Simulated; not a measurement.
The calculation used an electronic-structure code, DFT PBE, scalar-relativistic, plane waves, PAW. All cells share a 420 eV cutoff and Γ-centred k meshes spaced about 0.3 Å⁻¹ or finer (0.25 for metals, 2π included). Collinear spin where magnetic atoms keep a moment.

These are static total energies at zero pressure.

Two forms of CoSb2O4 were relaxed alike.

A. (ferromagnetic moments up to 0.9 μB)

```yaml
crystal:
  lattice:
    - [5.52262, 0.00000, 0.00000]
    - [0.00000, 5.52262, 0.00000]
    - [0.00000, 0.00000, 3.10167]
  atoms:
    - { symbol: Co, position: [0.00000, 0.00000, 0.50000] }
    - { symbol: Sb, position: [0.00000, 0.50000, 0.00000] }
    - { symbol: Sb, position: [0.50000, 0.00000, 0.00000] }
    - { symbol: O, position: [0.23768, 0.23768, 0.50000] }
    - { symbol: O, position: [0.76232, 0.76232, 0.50000] }
    - { symbol: O, position: [0.76232, 0.23768, 0.50000] }
    - { symbol: O, position: [0.23768, 0.76232, 0.50000] }
```

B. (ferromagnetic moments up to 0.9 μB)

```yaml
crystal:
  lattice:
    - [-2.75722, 2.75722, 3.14468]
    - [2.75722, -2.75722, 3.14468]
    - [2.75722, 2.75722, -3.14468]
  atoms:
    - { symbol: Co, position: [0.00000, 0.00000, 0.00000] }
    - { symbol: Sb, position: [0.75000, 0.25000, 0.50000] }
    - { symbol: Sb, position: [0.25000, 0.75000, 0.50000] }
    - { symbol: O, position: [0.23572, 0.23572, 0.47144] }
    - { symbol: O, position: [0.23572, 0.76428, 0.00000] }
    - { symbol: O, position: [0.76428, 0.76428, 0.52856] }
    - { symbol: O, position: [0.76428, 0.23572, 0.00000] }
```

Question: Which would you expect to be lower, and how large is the difference?

Answer: A is lower, by 10 meV/atom. A has space group P4/mmm (No. 123), 13.5 Å³/atom and no gap on its mesh; B has space group I4/mmm (No. 139), 13.7 Å³/atom and no gap. In A, Co is surrounded by 4 O at 1.86 Å; Sb is surrounded by 8 O at 2.50 Å; O is surrounded by 1 Co at 1.86 Å and 4 Sb at 2.50 Å. In B, around Co lie 4 O at 1.84 Å; Sb has 8 O at 2.51 Å; O has 1 Co at 1.84 Å and 4 Sb at 2.51 Å. Both come from trial cells of a structure search, whose lowest cell (Fmmm, 15.5 Å³/atom) lies 94 meV/atom below the lower of the two.

For metals, differences of a few meV/atom aren't resolved. Spin–orbit coupling, which can matter for Sb, is left out. No Hubbard U is applied to the open shell of Co. The magnetic state reached may not be the lowest. In such compounds a missing gap is often an artefact of a semilocal functional without U, since the open shell pins the Fermi level. Cells relaxed within their symmetry can be saddle points. Some types were kept out of the candidates beforehand, so the set may lack a known form.

Time and hardware: 3 of the runs behind this (PBE cell relaxation; inputs of 7 atoms) took 3.3 to 8.4 min of wall time each, on one thread of Arm Neoverse V1. Launch command: `dft run input.yaml --threads 1 --pin off --max-ram 2560MiB --backend cpu --events-out ev --progress --plain --runs-dir out`. The hosts were shared, so the times are rough. The program was a development build.
